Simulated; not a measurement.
Level of theory: DFT PBE, scalar-relativistic, plane waves, PAW. All cells share a 420 eV cutoff and Γ-centred k meshes spaced at most about 0.3 Å⁻¹ (about 0.25 or finer for metals, 2π included). Spin is collinear.

Each guess is relaxed in cell and atoms at zero pressure, on a coarse mesh first where it starts far from rest and then on a converged one. The steps can't lower the symmetry of the start, but it can rise. Energies are static (0 K, no zero-point motion).

Two unrelaxed guesses for Al2NF3:

Guess 1.

```yaml
crystal:
  lattice:
    - [3.73734, 0.00000, 0.00000]
    - [-1.86867, 3.23664, 0.00000]
    - [0.00000, 0.00000, 6.13168]
  atoms:
    - { symbol: Al, position: [0.33333, 0.66667, 0.73024] }
    - { symbol: Al, position: [0.33333, 0.66667, 0.26167] }
    - { symbol: N, position: [0.00000, 0.00000, 0.53759] }
    - { symbol: F, position: [0.66667, 0.33333, 0.47680] }
    - { symbol: F, position: [0.66667, 0.33333, 0.04581] }
    - { symbol: F, position: [0.00000, 0.00000, 0.94790] }
```

Guess 2.

```yaml
crystal:
  lattice:
    - [2.36442, -3.96174, 0.00000]
    - [2.36442, 3.96174, 0.00000]
    - [0.00000, 0.00000, 3.71328]
  atoms:
    - { symbol: Al, position: [0.00000, 0.50000, 0.50000] }
    - { symbol: Al, position: [0.50000, 0.00000, 0.50000] }
    - { symbol: N, position: [0.50000, 0.50000, 0.00000] }
    - { symbol: F, position: [0.16013, 0.83987, 0.00000] }
    - { symbol: F, position: [0.83987, 0.16013, 0.00000] }
    - { symbol: F, position: [0.00000, 0.00000, 0.50000] }
```

Problem. Which guess leads to the lower structure, and by how much?

Solution. Guess 1 ends lower, by 1.04 eV/atom. Guess 1: P3m1 at 12.4 Å³/atom → P3m1 at 13.4 Å³/atom; Guess 2: Cmmm at 11.6 Å³/atom → Cmmm at 12.1 Å³/atom. Counting F or N atoms around Al (for each partner element, those within 1.25 times its shortest distance or 1.15 times the sum of covalent radii, where it is the nearest in units of that sum or under 1.3; the shortest distance is added where it exceeds 1.18 times the sum of covalent radii; a slash parts the counts of unlike sites), the end of guess 1 has Al 3/6 and the end of guess 2 has Al 6 from 2.2 Å. End of guess 1. Conventional cell: a = 3.023 Å, c = 10.174 Å. Al on its first site has 3 N at 1.85 Å and 3 F at 2.35 Å; N is surrounded by 3 Al at 1.85 Å and 1 F at 2.19 Å; F on its first site has 3 Al at 2.11 Å and 1 F at 2.30 Å; 3 more sites not described. End of guess 2. Conventional cell: a = 5.057 Å, b = 8.004 Å, c = 3.583 Å. Around Al lie 4 F at 2.23 Å, 2 F at 2.37 Å and 2 Al at 2.53 Å; N is surrounded by 2 F at 2.41 Å (long against the sum of covalent radii); F on a site of symmetry m2m is surrounded by 4 Al at 2.23 Å, 2 F at 2.39 Å, 1 N at 2.41 Å and 2 F at 2.66 Å; 1 more site not described.

Ends held by symmetry can be saddle points. Neither end is the lowest form computed: that has space group P-3m1 (No. 164) and lies 0.33 eV/atom below the better end. No dispersion correction is applied, so the spacing and binding between layers, chains or molecules are poorly described (P3m1), and this can change margins and order among such cells. Another magnetic order may lie lower. Some structure types and database cells were kept out of the candidates from the start, so a known form may be missing.
